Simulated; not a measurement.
# LaS (rocksalt): equation of state, part 2 of 2

How stiff is LaS (rocksalt)? Energies and pressures are computed at volumes on both sides of the relaxed cell and fitted.

DFT r²SCAN, scalar-relativistic, plane waves, PAW.

### Step 5. Scaling the volume by 1.040

File input.yaml:

```yaml
crystal:
  lattice:
    - [0.0, 2.9830501226, 2.9830501226]
    - [2.9830501226, 0.0, 2.9830501226]
    - [2.9830501226, 2.9830501226, 0.0]
  atoms:
    - { symbol: La, position: [0.5, 0.5, 0.5] }
    - { symbol: S, position: [0.0, 0.0, 0.0] }
basis:
  ecutwfc: 500
  ecutrho_ratio: 4
kpoints:
  mp_grid: { grid: [10, 10, 10] }
hamiltonian:
  xc: r2scan
scf:
  occupations: { method: gaussian, width: 0.05 }
output:
  forces: true
  stress: true
  eigenvalues: true
  write_density: true
  write_potential: true
  elf: true
  volumetric_format: npy
```

Started as:

```
> dft run input.yaml --threads 2 --pin off --max-ram 2662MiB --backend cpu --events-out ev --progress --plain --runs-dir out
```

The log of the run:

```text
Warning: RAYON_NUM_THREADS=2 ignored (pool sized by the plan → 2); use --threads N
Engine: dft, aarch64-unknown-linux-gnu
Pseudopotentials: kind: paw
Pseudopotential: La, paw, valence charge 11, recommended cutoff 500 eV (meta_gga), La.paw
Pseudopotential: S, paw, valence charge 6, recommended cutoff 500 eV (meta_gga), S.paw
Functional definition: r2SCAN
  parameter k0 = 0.174
  parameter k1 = 0.065
  parameter a1 = 4.9479
  exchange = r2scan_x(k0 = k0, k1 = k1, a1 = a1)
  correlation = r2scan_c
Crystal: 2 atoms, lattice volume = 53.090 Å³
Basis set: ecut = 500 eV, 1363 PW (Γ), exchange–correlation on 128×128×128 points (64 copies of the dense FFT grid, shifted against one another)
Bands: 13, of which v1, the nominal top of the filled ones, is band 9 counted from 1 (8 counted from 0)
Symmetry: 48 space group operations
Space group: Fm-3m (ITA 225), of the structure as read, at distance tolerance 3.8e-5 Å
k-points: 47 of 1000
Non-local potential: La, projectors of the file, l = 0: 3, l = 1: 2, l = 2: 2, l = 3: 3
Non-local potential: S, projectors of the file, l = 0: 2, l = 1: 2, l = 2: 2
PAW form: soft (Blöchl's): semilocal exchange-correlation on the pseudo side does not see the compensation charge
PAW frozen core: La, regenerated for the run's functional (the file was generated under x = pbe(κ = 0.804, μ = 0.2195149727645171), c = pbe(β = 0.06672455060314922))
PAW frozen core: S, regenerated for the run's functional (the file was generated under x = pbe(κ = 0.804, μ = 0.2195149727645171), c = pbe(β = 0.06672455060314922))
PAW one-centre angular grid: La, 974 points (default); XC on 160 Gauss nodes
PAW one-centre angular grid: S, 302 points (default); XC on 160 Gauss nodes
Initial density: superposition of atomic densities (neutral atoms: chi_scale 0, normalization atom), corrected by the library's trained network
Initial wavefunctions: pseudopotential atomic-orbital guess
Functional: x = r2scan, c = r2scan; τ floored in thin density (d = 2e-4 eV/Å³)
SCF iter   1: F=—  HF=-7175.304837 eV  |F-HF|=—  |Δ(HF+E_count)|=         —  Δρ=8.94e-3  dr2=5.24e-2  dr2_τ=7.71e-3  ethr=1.77e-3  ⟨swp⟩=4.6  Hψ=3136  notcnv=0
preconditioner: auto → none  [insulator: Δε(μ)=0.091 eV  Ē_g=12.643 eV  σ=0.050 eV  W_gap=0.52  n_scr=14 (ndim 8)  ℏωp=19.7 eV  f_vac=0.000  D(μ)=0.49/eV (n_scr^D=0)  ε∞_Penn≈3.4]
SCF iter   2: F=—  HF=-7175.342628 eV  |F-HF|=—  |Δ(HF+E_count)|=   3.78e-2  Δρ=2.65e-3  dr2=3.14e-3  dr2_τ=9.26e-4  ethr=3.08e-4  ⟨swp⟩=3.0  Hψ=1751  notcnv=0  defer=15
SCF iter   3: F=—  HF=-7175.342272 eV  |F-HF|=—  |Δ(HF+E_count)|=   3.56e-4  Δρ=1.37e-3  dr2=5.93e-4  dr2_τ=3.80e-5  ethr=1.85e-5  ⟨swp⟩=2.0  Hψ=1023  notcnv=0  defer=15
SCF iter   4: F=—  HF=-7175.342407 eV  |F-HF|=—  |Δ(HF+E_count)|=   1.35e-4  Δρ=5.27e-4  dr2=8.81e-5  dr2_τ=7.51e-6  ethr=3.49e-6  ⟨swp⟩=2.0  Hψ=992  notcnv=0  defer=15
SCF iter   5: F=—  HF=-7175.342418 eV  |F-HF|=—  |Δ(HF+E_count)|=   1.13e-5  Δρ=7.90e-5  dr2=3.09e-6  dr2_τ=1.01e-7  ethr=5.18e-7  ⟨swp⟩=2.2  Hψ=921  notcnv=0  defer=15
SCF iter   6: F=—  HF=-7175.342418 eV  |F-HF|=—  |Δ(HF+E_count)|=   2.10e-7  Δρ=1.45e-5  dr2=1.11e-7  dr2_τ=4.18e-9  ethr=1.82e-8  ⟨swp⟩=2.0  Hψ=892  notcnv=0  defer=15
SCF iter   7: F=-7175.342418 eV  HF=-7175.342418 eV  |F-HF|=3.98e-9  |Δ(HF+E_count)|=   1.96e-8  Δρ=3.54e-6  dr2=8.11e-9  dr2_τ=1.95e-10  ethr=5.88e-10  ⟨swp⟩=9.9  Hψ=4306  notcnv=0
SCF 1 converged in 7 iterations: F = -7175.342418 eV  dr2 = 8.11e-9
SCF converged after 7 iterations
Free energy (F): -7175.342418 eV
Harris-Foulkes:  -7175.342418 eV  (|F-HF|=3.98e-9)
Internal energy: -7175.341756 eV  (E = F + TS)
E sigma→0 (E₀):  -7175.342087 eV
Entropy (-TS):   -0.000663 eV (-0.331 meV/atom)
Fermi energy:    11.315637 eV
--- Per-component energies (eV) ---
  E_band       = -42.056102
  E_kinetic    = 298.756387
  E_local      = -412.486595  (includes V_loc(G=0)·N_el)
  E_nonlocal   = 122.740138
  E_hartree    = 130.364563
  E_xc         = -224.629988
  E_vxc        = -255.449669  (∫ρ·V_xc dr)
  E_paw        = -6047.780065  (= ΣΔE_a)
  E_vpaw       = -68.692608  (= ΣTr[D̂ρ^β])
  E_aug_tail   = 0.000001  (compensation charges beyond the density's cutoff)
  E_vtau       = 12.347025  (kinetic-family band-sum trace: ∫τ·v_τ [+ j·A + Jᵃ·Aᵃ] dr)
  E_ewald      = -1042.264942
  E_core_change = -0.041254  (= ΣΔE_core)
  E_smearing   = -0.000663  (= −TS)
  E_closure    = 0.000000  (closes the sum)
  Σ components = -7175.342418   (vs F -7175.342418, Δ=0.00e0)
--- Forces (eV/Å), atoms counted from 1 ---
  atom   1  La     0.00000000    -0.00000000    -0.00000000
  atom   2  S     -0.00000000     0.00000000     0.00000000
  max |Σ_I F_I| component: 2.01e-29 eV/Å
--- Stress (GPa, compression-positive) ---
       -3.020558       0.000000      -0.000000
        0.000000      -3.020558      -0.000000
        0.000000       0.000000      -3.020558
  P = ⅓ Tr σ = -3.0206 GPa (-30.206 kbar)
--- Band table (eV; the first three rows and the last of 47) ---
  k-point 0: bands = ["-23.3089", "-6.4098", "-6.4098", "-6.4098", "-3.4145", "7.5918", "7.5918", "7.5918", "11.4586", "11.4586", "11.4586", "12.4211", "12.4211"]
  k-point 1: bands = ["-23.3031", "-6.5399", "-6.4141", "-6.4141", "-3.2597", "7.2815", "7.4077", "7.4077", "11.4182", "11.5980", "11.5980", "12.6293", "12.6293"]
  k-point 2: bands = ["-23.2878", "-6.8353", "-6.4255", "-6.4255", "-2.8971", "6.6039", "7.0015", "7.0015", "11.4530", "11.9657", "11.9657", "12.9102", "12.9102"]
  k-point 46: bands = ["-23.2287", "-6.8604", "-6.7990", "-6.7551", "-2.8735", "6.3299", "7.0279", "7.1068", "11.1096", "12.2694", "12.9721", "13.0064", "13.0364"]
```

Run time: 3.2 s. Hardware: 2 threads of Arm Neoverse V2, shared host; peak memory 0.49 GiB.

Result: volume 26.545 Å³/atom, pressure -3.02 GPa, no gap.

Axes a, b and c in the maps are those of this run's conventional cell (a, b, c = 5.966, 5.966, 5.966 Å).

Density in a lattice plane of the grid's cell (edges 5.97 and 5.97 Å, at 0.000 of the third edge), which holds La and S.

Ten even steps from '0' (-0.05 e/Å³) to '9' (1.63 e/Å³):
```
356531124899899842113565
665321112589998521112356
443211001246664210011234
221110000112221100001112
111100000111111100000111
221100001112221110000112
664210011234443211001246
998521112356665321112589
899842113565356531124899
889852123663036632125898
899842113565356531124899
998521112356665321112589
664210011234443211001246
221100001112221110000112
111100000111111100000111
221110000112221100001112
443211001246664210011234
665321112589998521112356
356531124899899842113565
036632125898889852123663
```
Columns run along the first of these edges and rows up along the second, over one cell in 24 and 20 even steps from the bottom left corner. Atoms in the plane (fractional): La at (0.00, 0.50), La at (0.50, 0.00), S at (0.00, 0.00), S at (0.50, 0.50).

ELF in the same plane.

Ten even steps from ' ' (0.02) to '@' (0.85):
```
::==%%@@@@++..--##@@%%--..--%%@@##--..++@@@@%%==
%%@@@@@@%%++....**@@@@%%%%%%@@@@**....++%%@@@@@@
@@@@@@@@##==    --**%%@@@@@@%%**--    ==##@@@@@@
******++==::      ..--======--..      ::==++****
........          ..............          ......
====--..      ::==++**********++==::      ..--==
@@@@%%**--    ==##@@@@@@@@@@@@@@##==    --**%%@@
%%%%@@@@**....++%%@@@@@@%%@@@@@@%%++....**@@@@%%
..--%%@@##--..++@@@@%%==::==%%@@@@++..--##@@%%--
    **@@%%--..++@@@@**..  ..**@@@@++..--%%@@**  
..--%%@@##--..++@@@@%%==::==%%@@@@++..--##@@%%--
%%%%@@@@**....++%%@@@@@@%%@@@@@@%%++....**@@@@%%
@@@@%%**--    ==##@@@@@@@@@@@@@@##==    --**%%@@
====--..      ::==++**********++==::      ..--==
........          ..............          ......
******++==::      ..--======--..      ::==++****
@@@@@@@@##==    --**%%@@@@@@%%**--    ==##@@@@@@
%%@@@@@@%%++....**@@@@%%%%%%@@@@**....++%%@@@@@@
::==%%@@@@++..--##@@%%--..--%%@@##--..++@@@@%%==
  ..**@@@@++..--%%@@**      **@@%%--..++@@@@**..
```
Columns run along the first of these edges and rows up along the second, over one cell in 24 and 20 even steps from the bottom left corner. Atoms in the plane (fractional): La at (0.00, 0.50), La at (0.50, 0.00), S at (0.00, 0.00), S at (0.50, 0.50).

Both are smooth fields of the valence electrons: close to the nuclei they are not physical.

The highest ELF values outside the cores: 0.86 in the shell around S, 0.9 Å from S.

### Step 6. Scaling the volume by 1.070

File input.yaml:

```yaml
crystal:
  lattice:
    - [0.0, 3.0114618337, 3.0114618337]
    - [3.0114618337, 0.0, 3.0114618337]
    - [3.0114618337, 3.0114618337, 0.0]
  atoms:
    - { symbol: La, position: [0.5, 0.5, 0.5] }
    - { symbol: S, position: [0.0, 0.0, 0.0] }
basis:
  ecutwfc: 500
  ecutrho_ratio: 4
kpoints:
  mp_grid: { grid: [10, 10, 10] }
hamiltonian:
  xc: r2scan
scf:
  occupations: { method: gaussian, width: 0.05 }
output:
  forces: true
  stress: true
  eigenvalues: true
```

Started as:

```
> dft run input.yaml --threads 2 --pin off --max-ram 2662MiB --backend cpu --events-out ev --progress --plain --runs-dir out
```

The log of the run:

```text
Warning: RAYON_NUM_THREADS=2 ignored (pool sized by the plan → 2); use --threads N
[... 10 set-up lines as earlier in the session ...]
Crystal: 2 atoms, lattice volume = 54.621 Å³
Basis set: ecut = 500 eV, 1411 PW (Γ), exchange–correlation on 128×128×128 points (64 copies of the dense FFT grid, shifted against one another)
Bands: 13, of which v1, the nominal top of the filled ones, is band 9 counted from 1 (8 counted from 0)
[... 2 set-up lines as earlier in the session ...]
k-points: 47 of 1000
[... 10 set-up lines as earlier in the session ...]
SCF iter   1: F=—  HF=-7175.272560 eV  |F-HF|=—  |Δ(HF+E_count)|=         —  Δρ=9.00e-3  dr2=5.41e-2  dr2_τ=6.89e-3  ethr=1.77e-3  ⟨swp⟩=4.5  Hψ=3105  notcnv=0
preconditioner: auto → Kerker (q_TF=auto, 2.246 Å⁻¹)  [metal: Δε(μ)=0.084 eV  Ē_g=12.579 eV  σ=0.050 eV  W_gap=0.49  n_scr=14 (ndim 8)  ℏωp=19.5 eV  f_vac=0.000  D(μ)=0.49/eV (n_scr^D=0)]
SCF iter   2: F=—  HF=-7175.308181 eV  |F-HF|=—  |Δ(HF+E_count)|=   3.56e-2  Δρ=4.43e-3  dr2=1.44e-2  dr2_τ=5.36e-4  ethr=3.18e-4  ⟨swp⟩=3.0  Hψ=1674  notcnv=0  defer=15
SCF iter   3: F=—  HF=-7175.304228 eV  |F-HF|=—  |Δ(HF+E_count)|=   3.95e-3  Δρ=9.40e-4  dr2=3.55e-4  dr2_τ=5.08e-5  ethr=8.48e-5  ⟨swp⟩=3.0  Hψ=1350  notcnv=0  defer=15
SCF iter   4: F=—  HF=-7175.304372 eV  |F-HF|=—  |Δ(HF+E_count)|=   1.44e-4  Δρ=3.17e-4  dr2=8.65e-5  dr2_τ=6.87e-6  ethr=2.09e-6  ⟨swp⟩=2.5  Hψ=1119  notcnv=0  defer=15
SCF iter   5: F=—  HF=-7175.304372 eV  |F-HF|=—  |Δ(HF+E_count)|=   3.36e-7  Δρ=8.15e-5  dr2=5.33e-6  dr2_τ=9.17e-8  ethr=5.09e-7  ⟨swp⟩=3.0  Hψ=1013  notcnv=0  defer=15
SCF iter   6: F=-7175.304373 eV  HF=-7175.304373 eV  |F-HF|=2.74e-8  |Δ(HF+E_count)|=   9.72e-7  Δρ=1.07e-5  dr2=4.33e-8  dr2_τ=3.19e-9  ethr=5.88e-10  ⟨swp⟩=6.4  Hψ=3569  notcnv=0
SCF 1 converged in 6 iterations: F = -7175.304373 eV  dr2 = 4.33e-8
SCF converged after 6 iterations
Free energy (F): -7175.304373 eV
Harris-Foulkes:  -7175.304373 eV  (|F-HF|=2.74e-8)
Internal energy: -7175.303666 eV  (E = F + TS)
E sigma→0 (E₀):  -7175.304020 eV
Entropy (-TS):   -0.000707 eV (-0.354 meV/atom)
Fermi energy:    10.978484 eV
--- Per-component energies (eV) ---
  E_band       = -48.251735
  E_kinetic    = 297.568757
  E_local      = -425.025599  (includes V_loc(G=0)·N_el)
  E_nonlocal   = 122.734139
  E_hartree    = 133.805344
  E_xc         = -224.134913
  E_vxc        = -254.764018  (∫ρ·V_xc dr)
  E_paw        = -6047.778473  (= ΣΔE_a)
  E_vpaw       = -68.717227  (= ΣTr[D̂ρ^β])
  E_aug_tail   = 0.000001  (compensation charges beyond the density's cutoff)
  E_vtau       = 12.339982  (kinetic-family band-sum trace: ∫τ·v_τ [+ j·A + Jᵃ·Aᵃ] dr)
  E_ewald      = -1032.431668
  E_core_change = -0.041254  (= ΣΔE_core)
  E_smearing   = -0.000707  (= −TS)
  E_closure    = -0.000000  (closes the sum)
  Σ components = -7175.304373   (vs F -7175.304373, Δ=0.00e0)
--- Forces (eV/Å), atoms counted from 1 ---
  atom   1  La     0.00000000    -0.00000000    -0.00000000
  atom   2  S     -0.00000000    -0.00000000    -0.00000000
  max |Σ_I F_I| component: 9.14e-30 eV/Å
--- Stress (GPa, compression-positive) ---
       -4.888711       0.000000       0.000000
       -0.000000      -4.888711       0.000000
        0.000000      -0.000000      -4.888711
  P = ⅓ Tr σ = -4.8887 GPa (-48.887 kbar)
--- Band table (eV; the first three rows and the last of 47) ---
  k-point 0: bands = ["-23.7465", "-6.8522", "-6.8522", "-6.8522", "-3.7009", "7.2624", "7.2624", "7.2624", "11.1242", "11.1242", "11.1242", "12.0591", "12.0591"]
  k-point 1: bands = ["-23.7415", "-6.9642", "-6.8562", "-6.8562", "-3.5646", "6.9589", "7.0881", "7.0881", "11.0821", "11.2578", "11.2578", "12.2467", "12.2467"]
  k-point 2: bands = ["-23.7282", "-7.2239", "-6.8667", "-6.8667", "-3.2393", "6.2983", "6.7012", "6.7012", "11.1098", "11.6082", "11.6082", "12.4845", "12.4845"]
  k-point 46: bands = ["-23.6770", "-7.2564", "-7.1927", "-7.1619", "-3.2008", "6.0425", "6.6655", "6.7569", "10.7768", "11.8812", "12.5235", "12.5554", "12.5868"]
```

It took 2.6 s on 2 threads of Arm Neoverse V2, shared host; peak memory 0.49 GiB.

Read off: volume 27.311 Å³/atom, pressure -4.89 GPa, metallic.

### Step 7. The fit

Energies have the smearing extrapolated to zero and count from the lowest point.

```tsv
volume (Å³/atom)	energy (meV/atom)	pressure (GPa)	gap (eV)
24.503	11.54	3.76	metal
25.013	2.77	1.78	metal
25.524	0.00	0.00	metal
26.034	2.59	-1.59	metal
26.545	9.98	-3.02	metal
27.311	29.01	-4.89	metal
```

volume (Å³/atom), energy (meV/atom) and a bar:
```
    24.50       11.5 ############
    25.01        2.8 ###
    25.52        0.0 
    26.03        2.6 ###
    26.54       10.0 ##########
    27.31       29.0 ##############################
```

### Step 8. What came out

What follows sums up all 2 parts.

| quantity | value |
| --- | --- |
| V0 | 25.524 Å³/atom |
| B0 | 84 GPa |
| B0′ | 4.5 |
| scatter of the fit | 0.001 meV/atom |

A third-order Birch–Murnaghan fit puts the minimum at 25.52 Å³/atom with a bulk modulus of 84 GPa. One per cent of compression takes about 0.84 GPa. These are values at 0 K without zero-point motion. Spin polarisation wasn't allowed in this run.
